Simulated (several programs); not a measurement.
**ZnCdSe₂ (ordering on zincblende) from semi-empirical methods to plane-wave DFT**

ZnCdSe₂ as one 4-atom ordering (P-4m2) on the zincblende lattice, relaxed with r2SCAN in the unnamed code, was computed with several methods. The symmetry is P-4m2 (No. 115, tetragonal); a = 4.151 Å, c = 5.955 Å in the conventional setting, 25.65 Å³ an atom. Around Zn lie 4 Se at 2.47 Å; around Se lie 2 Zn at 2.47 Å and 2 Cd at 2.64 Å; around Cd lie 4 Se at 2.64 Å. Note: simulated data, non-magnetic, for a generated structure that need not be the stable one.

```
CELL_PARAMETERS angstrom
4.15060 0.00000 0.00000
0.00000 4.15060 0.00000
0.00000 0.00000 5.95477
ATOMIC_POSITIONS crystal
Zn 0.00000 0.00000 0.00000
Se 0.00000 0.50000 0.22620
Cd 0.50000 0.50000 0.50000
Se 0.50000 0.00000 0.77380
```

Gaps and times are for a single point on this cell; volume and bulk modulus come from each method's own relaxation or energy curve at fixed shape, which is too stiff where a cell has free coordinates or axes. Times are rough, from shared hosts (Arm Neoverse V1), and each method has its own mesh and cell size. A dagger marks a closed or tiny gap in a crystal that DFT finds insulating: a failure of the method or a wrong SCF state. A double dagger marks a value from a curve with shape and coordinates held. A star marks a curve whose lowest point is an end point. PM6 (MOPAC), PM7 (MOPAC), GFN1-xTB (tblite), GFN2-xTB (tblite) treat a cluster of cells at its zone centre, which samples few k points: where these miss a band edge, the gap comes out too large for that reason alone. Gaps from k meshes are read at a limited set of points (mesh, symmetry points, PBE's band edges), so each method's own least gap may be somewhat smaller. Force fields have no electrons; where one was fitted to this phase, its volume and modulus reflect the fit. xTB and the PM methods were fitted mostly to molecules, and can miss a solid's gap by electronvolts. Minimal bases can be far off for gaps. Times of the plane-wave ladder aren't listed, since it ran on unlike processors and cards. GLLB-SC's gap includes the derivative discontinuity. G0W0 is at finite bands, cutoff and mesh. d marks a direct gap, i an indirect one (no mark: not told apart), a dash a value that wasn't computed or didn't pass its checks.

```json
{"method": "CdTeZnSeHgS0.sw (LAMMPS)", "kind": "force field", "gap (eV)": "–", "own volume (Å³/atom)": "25.11", "bulk modulus (GPa)": "60‡", "atoms computed": "4", "processor time": "–"}
{"method": "PM7 (MOPAC)", "kind": "semi-empirical", "gap (eV)": "2.84", "own volume (Å³/atom)": "26.58‡", "bulk modulus (GPa)": "88‡", "atoms computed": "cluster", "processor time": "–"}
{"method": "GFN1-xTB (tblite)", "kind": "tight binding", "gap (eV)": "0.00†", "own volume (Å³/atom)": "–", "bulk modulus (GPa)": "–", "atoms computed": "cluster", "processor time": "–"}
{"method": "light PBE (260 eV and a coarse mesh)", "kind": "light plane-wave", "gap (eV)": "0.75 d", "own volume (Å³/atom)": "–", "bulk modulus (GPa)": "–", "atoms computed": "4", "processor time": "2.2 s"}
{"method": "GFN2-xTB (tblite)", "kind": "tight binding", "gap (eV)": "2.90", "own volume (Å³/atom)": "28.21*‡", "bulk modulus (GPa)": "27*‡", "atoms computed": "cluster", "processor time": "–"}
{"method": "PM6 (MOPAC)", "kind": "semi-empirical", "gap (eV)": "2.99", "own volume (Å³/atom)": "–", "bulk modulus (GPa)": "–", "atoms computed": "cluster", "processor time": "–"}
{"method": "PBE/SZV (CP2K)", "kind": "small basis", "gap (eV)": "1.14 d", "own volume (Å³/atom)": "27.89‡", "bulk modulus (GPa)": "53‡", "atoms computed": "4", "processor time": "–"}
{"method": "PBE", "kind": "semilocal", "gap (eV)": "0.79 d", "own volume (Å³/atom)": "26.51", "bulk modulus (GPa)": "50‡", "atoms computed": "4", "processor time": "–"}
{"method": "PBE/single zeta (GPAW)", "kind": "small basis", "gap (eV)": "0.79 d", "own volume (Å³/atom)": "–", "bulk modulus (GPa)": "–", "atoms computed": "4", "processor time": "–"}
{"method": "PBE/DZVP (CP2K)", "kind": "small basis", "gap (eV)": "0.80 d", "own volume (Å³/atom)": "26.83‡", "bulk modulus (GPa)": "52‡", "atoms computed": "4", "processor time": "–"}
{"method": "GLLB-SC (GPAW)", "kind": "model potential", "gap (eV)": "1.66", "own volume (Å³/atom)": "–", "bulk modulus (GPa)": "–", "atoms computed": "4", "processor time": "–"}
{"method": "r2SCAN", "kind": "semilocal", "gap (eV)": "1.30 d", "own volume (Å³/atom)": "25.65", "bulk modulus (GPa)": "58‡", "atoms computed": "4", "processor time": "–"}
{"method": "PBE+SOC", "kind": "semilocal", "gap (eV)": "0.67 d", "own volume (Å³/atom)": "–", "bulk modulus (GPa)": "–", "atoms computed": "4", "processor time": "–"}
{"method": "PBE0", "kind": "hybrid", "gap (eV)": "2.43 d", "own volume (Å³/atom)": "–", "bulk modulus (GPa)": "–", "atoms computed": "4", "processor time": "–"}
{"method": "HSE06", "kind": "hybrid", "gap (eV)": "1.81 d", "own volume (Å³/atom)": "–", "bulk modulus (GPa)": "–", "atoms computed": "4", "processor time": "–"}
{"method": "G0W0@PBE (120 eV screening cutoff)", "kind": "many-body", "gap (eV)": "1.50", "own volume (Å³/atom)": "–", "bulk modulus (GPa)": "–", "atoms computed": "4", "processor time": "–"}
```

Against HSE06 (1.81 eV) and with closed or daggered gaps left aside, the nearest gap at the points sampled is that of GLLB-SC (GPAW) (-0.15 eV) and the farthest that of PM6 (MOPAC) (+1.18 eV). HSE06 is only a yardstick of convenience, and nearness to it can be luck.

Volumes against r2SCAN's: CdTeZnSeHgS0.sw (LAMMPS) -2.1 %, PBE +3.4 %.

Only the rows marked +SOC include spin-orbit coupling.
